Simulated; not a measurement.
# What DFT gives for TlBiF₆

```
Tl F Bi
1.0
     3.83775    2.21572    2.66949
    -3.83775    2.21572    2.66949
     0.00000   -4.43145    2.66948
Tl F Bi
1 6 1
Direct
  0.50000 0.50000 0.50000
  0.71600 0.78900 0.10300
  0.10300 0.71600 0.78900
  0.78900 0.10300 0.71600
  0.28400 0.21100 0.89700
  0.89700 0.28400 0.21100
  0.21100 0.89700 0.28400
  0.00000 0.00000 0.00000
```

Single point with PBE, spin-orbit coupling. Cutoff 420 eV, PAW datasets, 4×4×4 Γ-centred k mesh, cold filling (width 0.018 eV).

The state carries no moments; the state need not be the lowest.

Stress: The pressure is 18.2 GPa (compression positive), so with the atoms held at these fractions the cell would first expand; the forces are large, so a full relaxation may end otherwise.
Electronic structure: The gap is 3.96 eV, indirect (the least direct gap found is 4.33 eV). A semilocal functional usually gives too small a gap.
Charges: Bader charges in e: Tl +0.94, Bi +3.05, F -0.67. In the mean Bi gives up most and F takes most.
Formation energy: -1.65 eV an atom against the elements' usual phases (free molecules for gases, crystals otherwise, with no correction for O₂ or N₂), so it is bound against them; other compounds may still compete. Relaxing would lower it.
Band edges: Within 0.7 eV of the edges, the states project mainly on Tl s (62 %) and F p (36 %) below the gap and on F p (38 %), Bi s (33 %) and Tl p (21 %) above it.
Forces: The largest is on F4 (and as large on other atoms): 3.77 eV/Å, components (-2.22, 1.91, -2.37). It makes 175° with the line to a nearest neighbour, Bi8 at 1.89 Å, pointing away from it.

Origin: a known structure type with other elements, at an estimated volume, so it need not be a known compound. Caveats: atoms or cell far from equilibrium.

The run behind this (8 atoms in its input) took 58 s of wall time on 4 threads (processor not recorded). The program was a development build.
